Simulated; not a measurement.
**Rb3Bi: a single-point run**

The task is a single-point run on Rb3Bi. The structure is shown as the input types it. The cell is built on a prototype (BiF3 type) and needn't be the phase found in nature.

Method: density functional or hybrid calculation with the settings of its input, plane waves (as first typed).

### 1 The system as given

Symmetry: Fm-3m, No. 225, cubic system. Conventional cell: a = 8.989 Å, b = 8.989 Å, c = 8.989 Å, α = 90.00°, β = 90.00°, γ = 90.00°. Rb (site symmetry -43m) is surrounded by 4 Rb at 3.89 Å and 4 Bi at 3.89 Å. Rb (site symmetry m-3m) is surrounded by 8 Rb at 3.89 Å. Bi (site symmetry m-3m) is surrounded by 8 Rb at 3.89 Å.

Coordinates:

```xyz
4
Lattice="0.0000 4.4943 4.4943 4.4943 0.0000 4.4943 4.4943 4.4943 0.0000" Properties=species:S:1:pos:R:3 pbc="T T T"
Rb    2.2471    2.2471    2.2471
Rb    6.7414    6.7414    6.7414
Rb    4.4943    4.4943    4.4943
Bi    0.0000    0.0000    0.0000
```

### 2 The run

input.yaml reads:

```yaml
crystal:
  lattice:
    - [0.0, 4.4942543246, 4.4942543246]
    - [4.4942543246, 0.0, 4.4942543246]
    - [4.4942543246, 4.4942543246, 0.0]
  atoms:
    - { symbol: Rb, position: [0.25, 0.25, 0.25] }
    - { symbol: Rb, position: [0.75, 0.75, 0.75] }
    - { symbol: Rb, position: [0.5, 0.5, 0.5] }
    - { symbol: Bi, position: [0.0, 0.0, 0.0] }
kpoints:
  mp_grid: { grid: [4, 4, 4] }
hamiltonian:
  xc: pbesol
scf:
  occupations: { method: fermi_dirac, width: 0.02 }
  n_extra_bands: 5
  max_iter: 90
output:
  forces: true
  stress: true
  eigenvalues: true
basis:
  ecutwfc: 160
```

Launch:

```
> dft run input.yaml --threads 4 --pin off --max-ram 3686MiB --backend cpu --events-out ev --progress --plain --runs-dir out
```

What happens when this is run?

The run converged and reported no error, with warnings (cutoff below recommended). Its log warns: «basis.ecutwfc = 160 eV is below the records' recommended 420 eV ...»

In the input, basis.ecutwfc is 160. The basis cutoff is far too low: the plane waves can't represent the orbitals near the cores. The potentials' recommended cutoff is 420 eV.

The test: delete basis.ecutwfc (the default then holds).

Time and hardware: of two timed runs behind this (inputs of 4 atoms), the shorter needed 0.79 s of wall time and the longer 1.6 s, on 4 threads of Arm Neoverse N1. For example: PBEsol single point, 1.6 s. The hosts were shared, and the program was a development build.
